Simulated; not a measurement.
# PtSe2: a single-point run

Wanted: a converged single-point run for PtSe2, and a check of what comes out. The structure is shown as the input types it. The cell is built on a prototype (fluorite) and needn't be the phase found in nature.

Computed with an electronic-structure code (density functional or hybrid calculation with the settings of its input, plane waves (as first typed), unless a step's input says otherwise).

3 further runs of the same task are left out: 1 for a known fault of the program, 2 that didn't finish.

**1. Starting point**

It takes space group Fm-3m (No. 225, cubic). Conventional cell: a = 6.262 Å, b = 6.262 Å, c = 6.262 Å, α = 90.00°, β = 90.00°, γ = 90.00°. Pt (site symmetry m-3m) has 8 Se at 2.71 Å as nearest neighbours. Se (site symmetry -43m) is surrounded by 4 Pt at 2.71 Å.

As a file:

```xyz
3
Lattice="0.0000 3.1309 3.1309 3.1309 0.0000 3.1309 3.1309 3.1309 0.0000" Properties=species:S:1:pos:R:3 pbc="T T T"
Pt    0.0000    0.0000    0.0000
Se    1.5654    1.5654    1.5654
Se    4.6963    4.6963    4.6963
```

**2. Input and run**

The input, input.yaml:

```yaml
crystal:
  lattice:
    - [0.0, 3.1308957811, 3.1308957811]
    - [3.1308957811, 0.0, 3.1308957811]
    - [3.1308957811, 3.1308957811, 0.0]
  atoms:
    - { symbol: Pt, position: [0.0, 0.0, 0.0] }
    - { symbol: Se, position: [0.25, 0.25, 0.25] }
    - { symbol: Se, position: [0.75, 0.75, 0.75] }
kpoints:
  mp_grid: { grid: [6, 6, 6] }
hamiltonian:
  xc: pbesol
scf:
  occupations: { method: fermi_dirac, width: 0.02 }
  n_extra_bands: 4
  max_iter: 88
output:
  forces: true
  stress: true
  eigenvalues: true
basis:
  ecutwfc: 160
```

On the command line:

```sh
dft run input.yaml --threads 4 --pin off --max-ram 3686MiB --backend cpu --events-out ev --progress --plain --runs-dir out
```

**Question.** How will this run end, and is anything wrong with its input?

The program finished normally, with warnings (cutoff below recommended). Its log warns: «basis.ecutwfc = 160 eV is below the records' recommended 420 eV ...»

Look at the input: basis.ecutwfc is 160. The cutoff lies far under what these potentials need. The potentials' recommended cutoff is 420 eV.

Run again and compare: delete basis.ecutwfc (the default then holds).

Of two timed runs behind this (inputs of 3 atoms), the shorter took 1.1 s of wall time and the longer 1.8 s, on 4 threads (processor not recorded). For example: PBEsol single point, 1.8 s. The program was a development build.
